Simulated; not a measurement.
# What a trial cell of ClF3 relaxes into

Theory: DFT PBE, scalar-relativistic, plane waves, PAW. Cutoff 420 eV, Γ-centred k mesh, Gaussian smearing, no spin polarisation in the final step.

This is the end of a relaxation of cell and atoms.

```yaml
crystal:
  lattice:
    - [4.07341, 0.00000, 0.00000]
    - [0.00000, 4.07341, 0.00000]
    - [0.00000, 0.00000, 4.07341]
  atoms:
    - { symbol: Cl, position: [0.00000, 0.00000, 0.00000] }
    - { symbol: F, position: [0.00000, 0.50000, 0.00000] }
    - { symbol: F, position: [0.00000, 0.00000, 0.50000] }
    - { symbol: F, position: [0.50000, 0.00000, 0.00000] }
```

Formation energies are uncorrected and refer to the elements' standard structures at the same level (Cl₂, F₂ as molecules).

(1) What space group does it have?

(2) How far does it lie from the elements in energy?

(3) Is it a metal?

Answers

(1) Pm-3m (No. 221). Conventional cell: a = 4.073 Å. Around Cl lie 6 F at 2.04 Å; around F lie 2 Cl at 2.04 Å.

(2) -0.22 eV/atom.

(3) Yes, bands cross the Fermi level on the 12×12×12 mesh.

The final run used a 12×12×12 mesh on its 8-atom cell and 0.10 eV smearing. For metals, differences of a few meV/atom aren't resolved. The cell came from a trial start, so ClF3 may not exist in this structure.

Cost: 3 runs of about 11 core-minutes in all, on Intel Xeon Processor @ 2.70GHz (shared hosts).